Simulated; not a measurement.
input.yaml

```yaml
crystal:
  lattice:
    - [0.0, 2.5315761577, 2.5315761577]
    - [2.5315761577, 0.0, 2.5315761577]
    - [2.5315761577, 2.5315761577, 0.0]
  atoms:
    - { symbol: Cr, position: [0.125, 0.125, 0.125], spin: 0.58 }
    - { symbol: Cr, position: [0.875, 0.875, 0.875], spin: 0.58 }
hamiltonian:
  xc: r2scan
  pseudopotentials:
    kind: paw
    paw:
      Cr: "pseudopotentials/Cr.paw"
basis:
  ecutwfc: 500
  fft_grid_basis: typed
kpoints:
  mp_grid: { grid: [18, 18, 18], shift: [0, 0, 0] }
magnetization:
  spin_polarized: true
scf:
  occupations: { method: fermi_dirac, width: 0.05 }
```

Terminal output

```
Engine: dft, x86_64-unknown-linux-gnu
Pseudopotentials: kind: paw
Pseudopotential: Cr, paw, valence charge 14, recommended cutoff 500 eV (meta_gga) 
Functional definition: r2SCAN
  parameter k0 = 0.174
  parameter k1 = 0.065
  parameter a1 = 4.9479
  exchange = r2scan_x(k0 = k0, k1 = k1, a1 = a1)
  correlation = r2scan_c
Crystal: 2 atoms, lattice volume = 32.449 Å³
Basis set: ecut = 500 eV, 869 PW (Γ), exchange–correlation on 108×108×108 points (64 copies of the dense FFT grid, shifted against one another)
Bands: 19, of which v1, the nominal top of the filled ones, is band 14 counted from 1 (13 counted from 0)
Symmetry: 48 space group operations
Space group: Fd-3m (ITA 227), of the structure as read, at distance tolerance 3.2e-5 Å
Magnetic group: BNS 227.128 (UNI 1630), of the structure as read, at distance tolerance 3.2e-5 Å
k-points: 195 of 5832
Non-local potential: Cr, projectors of the file, l = 0: 3, l = 1: 2, l = 2: 3, l = 3: 1
PAW form: soft (Blöchl's): semilocal exchange-correlation on the pseudo side does not see the compensation charge
PAW frozen core: Cr, regenerated for the run's functional (the file was generated under x = pbe(κ = 0.804, μ = 0.2195149727645171), c = pbe(β = 0.06672455060314922))
PAW one-centre angular grid: Cr, 590 points (default); XC on 160 Gauss nodes
Initial density: superposition of atomic densities (chi_scale 0.1, normalization cell)
Starting moments: Σ|m| = 1.16 μB on 2 of 2 sites
Initial wavefunctions: pseudopotential atomic-orbital guess
Functional: x = r2scan, c = r2scan; τ floored in thin density (d = 2e-4 eV/Å³)
SCF iter   1: F=—  HF=-6761.921229 eV  |F-HF|=—  |Δ(HF+E_count)|=         —  Δρ=6.51e-2 (↑6.51e-2 ↓5.86e-2)  dr2=4.02e0  dr2_τ=1.43e-2  dr2_m=7.68e-3  M=1.136 μB ∫|m|=1.136 μB  β_m=1.00  ethr=3.10e-3  ⟨swp⟩=3.0  Hψ=27534  notcnv=0
Mixer restart at iter 1: flushing history
spin=Collinear: Kerker preconditioning applied to the charge; magnetization (m = ρ↑ − ρ↓) channel mixes plain (no charge-response kernel on spin).
SCF iter   2: F=—  HF=-6760.202745 eV  |F-HF|=—  |Δ(HF+E_count)|=    1.72e0  Δρ=3.19e-2 (↑2.83e-2 ↓3.19e-2)  dr2=8.97e-1  dr2_τ=1.38e-2  dr2_m=3.89e-3  M=1.226 μB ∫|m|=1.226 μB  β_m=1.00  ethr=3.10e-3  ⟨swp⟩=2.6  Hψ=17052  notcnv=0  defer=2  κ⁻¹=1.0e0(r=1)
SCF iter   3: F=—  HF=-6760.027346 eV  |F-HF|=—  |Δ(HF+E_count)|=   1.75e-1  Δρ=1.23e-2 (↑1.15e-2 ↓1.23e-2)  dr2=7.65e-2  dr2_τ=2.59e-3  dr2_m=1.88e-4  M=1.320 μB ∫|m|=1.320 μB  β_m=1.00  ethr=3.10e-3  ⟨swp⟩=2.4  Hψ=13435  notcnv=0  defer=1  κ⁻¹=1.9e-2(r=2)
...
SCF iter   1: F=-6761.354248 eV  HF=-6761.354248 eV  |F-HF|=3.55e-9  |Δ(HF+E_count)|=         —  Δρ=2.52e-6 (↑2.52e-6 ↓2.23e-6)  dr2=4.07e-9  dr2_τ=5.81e-11  dr2_m=2.62e-10  M=0.000 μB ∫|m|=5.962 μB  β_m=0.84  ethr=1.45e-11  ⟨swp⟩=1.0  Hψ=31259  notcnv=0
spin=Collinear: Kerker preconditioning applied to the charge; magnetization (m = ρ↑ − ρ↓) channel mixes plain (no charge-response kernel on spin).
SCF iter   2: F=-6761.354248 eV  HF=-6761.354248 eV  |F-HF|=9.73e-11  |Δ(HF+E_count)|=  1.18e-11  Δρ=1.07e-6 (↑9.81e-7 ↓1.07e-6)  dr2=5.14e-10  dr2_τ=2.72e-11  dr2_m=8.68e-11  M=0.000 μB ∫|m|=5.962 μB  ethr=1.45e-11  ⟨swp⟩=2.0  Hψ=14542  notcnv=0
SCF 3 converged in 2 iterations: F = -6761.354248 eV  dr2 = 5.14e-10
WARN: the starting moments were not kept: 1 of 2 ended reversed and 1 kept their direction, counting a site from 0.1 of the cell's largest site moment. The largest reversed, site 0 (counted from 0, in the order of the report's site_moments_mub), started with +0.58 μB and closes at -2.6e0 μB in its sphere. The net magnetisation is 7.2e-6 μB in size, at most 0.1 of the 1.16 μB that the starting moments add up to as vectors. The SCF closed on another magnetic arrangement than the starting moments describe; that does not show which of the two is lower. This SCF took its magnetisation from a saved state (the deck's checkpoint.read, a session's seed or a resume), or from the single point or search that the run made first, and not from the starting moments. Where the run's atoms have moved since that state, how it is taken is a key of its own (checkpoint.density_extrapolation: follow_atoms, where typed, takes the whole of its magnetisation to them with its atoms, but for some exceptions; the density_extrapolation keyword of a session's seed is the same key). To be rid of a resumed run's state, run its deck in a fresh run directory. To be rid of the state of a single point that the run made first, give starting moments in the input or, where a deck that gives them still makes one, type scf.lower_state_search: off. To try another start, run it without that state.
SCF converged after 2 iterations
Magnetization: 0.0000 μB (14.0000 up, 14.0000 down)
Absolute magnetization: 5.9621 μB (∫|ρ↑−ρ↓|, with the PAW one-centre terms)
Spin contamination: 2.5671 ħ² per cell (⟨S²⟩ above its minimum at these occupations)
Per-site moments (μB) at R_I (Å): [(-2.6240747593107763, 0.9043688214755701), (2.62408175711269, 0.9043688214755701)]
Free energy (F): -6761.354248 eV
Harris-Foulkes:  -6761.354248 eV  (|F-HF|=9.73e-11)
Internal energy: -6761.346479 eV  (E = F + TS)
E sigma→0 (E₀):  -6761.350364 eV
Entropy (-TS):   -0.007769 eV (-3.884 meV/atom)
Fermi energy:    12.822690 eV
--- Per-component energies (eV) ---
  E_band       = -478.398572
  E_kinetic    = 696.399425
  E_local      = -3417.717457  (includes V_loc(G=0)·N_el)
  E_nonlocal   = 178.743817
  E_hartree    = 1479.651198
  E_xc         = -272.192337
  E_vxc        = -397.071207  (∫ρ·V_xc dr)
  E_paw        = -2422.948042  (= ΣΔE_a)
  E_vpaw       = -523.950683  (= ΣTr[D̂ρ^β])
  E_aug_tail   = 0.000487  (compensation charges beyond the density's cutoff)
  E_vtau       = 25.893237  (kinetic-family band-sum trace: ∫τ·v_τ [+ j·A + Jᵃ·Aᵃ] dr)
  E_ewald      = -3002.738915
  E_core_change = -0.544655  (= ΣΔE_core)
  E_smearing   = -0.007769  (= −TS)
  E_closure    = -0.000000  (closes the sum)
  Σ components = -6761.354248   (vs F -6761.354248, Δ=0.00e0)
--- Band table (eV; the first three rows and the last of 390) ---
  k-point 0 ↑: bands = ["-62.2738", "-58.3866", "-32.5568", "-32.5568", "-32.5568", "-28.6167", "-28.6167", "-28.6167", "6.4446", "10.8690", "10.8690", "11.0965", "11.0965", "11.0965", "14.8521", "14.8521", "14.8521", "17.0657", "17.0657"]
  k-point 1 ↑: bands = ["-62.2732", "-58.3873", "-32.5577", "-32.5577", "-32.5570", "-28.6171", "-28.6158", "-28.6158", "6.5094", "10.8151", "10.8151", "11.0937", "11.1618", "11.1618", "14.7919", "14.8585", "14.8585", "17.0593", "17.0593"]
  k-point 2 ↑: bands = ["-62.2717", "-58.3892", "-32.5600", "-32.5600", "-32.5575", "-28.6183", "-28.6132", "-28.6132", "6.7014", "10.7308", "10.7308", "11.0875", "11.2765", "11.2765", "14.6156", "14.8803", "14.8803", "17.0407", "17.0407"]
  k-point 194 ↓: bands = ["-62.2503", "-58.4168", "-32.6251", "-32.6181", "-32.5066", "-28.6740", "-28.5624", "-28.5535", "9.7018", "9.7197", "11.2212", "11.6205", "11.7772", "13.1285", "13.4580", "14.4415", "16.3920", "17.2270", "17.4326"]
```

Command:

```sh
dft run input.yaml --threads 1 --pin off --max-ram 3584MiB --backend cpu --events-out ev --progress --plain --runs-dir out
```

On 1 thread of Intel(R) Xeon(R) Platinum 8259CL CPU @ 2.50GHz (Skylake/Cascade Lake) (shared host) this took about 370 s of wall time and 360 s of CPU time.
